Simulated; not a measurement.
**Notes on PbCl$_{3}$**

```
Pb Cl
1.0
     3.30333    5.71052    0.00000
     3.30333   -5.71052    0.00000
     2.16417    0.00000   -6.10770
Pb Cl
2 6
Direct
  0.16643 0.83357 0.50000
  0.83357 0.16643 0.50000
  0.57835 0.93139 0.26050
  0.06861 0.42165 0.73950
  0.42165 0.06861 0.73950
  0.93139 0.57835 0.26050
  0.77688 0.77688 0.74341
  0.22312 0.22312 0.25659
```

Method: r2SCAN, no spin polarisation; PAW, plane waves to 500 eV, 6×6×5 Γ-centred mesh, fermi-dirac occupations (width 0.1 eV), atoms fixed.

(1) What does the stress say?

(2) Metal or insulator?

(3) Describe some of the short contacts.

(4) Which atom feels the largest force, and which way?

Origin: a known structure type with other elements, at an estimated volume, so it need not be a known compound. Caveats: many states at the Fermi level without spin polarisation, so a magnetic state may lie lower; the Fermi level lies in a narrow band between gaps, which spin or distortion may split.

## Answers

(1) The pressure is 7.0 GPa (compression positive), so with the atoms held at these fractions the cell would first expand; the forces are large, so a full relaxation may end otherwise. The principal stresses 6.3, 7.3, 7.3 GPa differ, so its shape would change too.

(2) It is a metal, with about 7.9 states/eV a cell as the mean within 0.25 eV of the Fermi level, mostly Cl p (64 %) and Pb s (34 %).

(3) Pb–Cl at 2.59 Å: least valence density 0.41 e/Å³ and ELF 0.28 there. These are pseudo-fields; inside the PAW spheres they differ from the all-electron ones.

(4) The largest is on Cl7 (and as large on other atoms): 1.27 eV/Å, components (-0.68, 0.00, -1.08). It makes 133° with the line to a nearest neighbour, Pb1 at 2.59 Å.

Run time: the run behind this (8 atoms in its input) took 3.1 min on one thread (processor not recorded). The program was a development build.
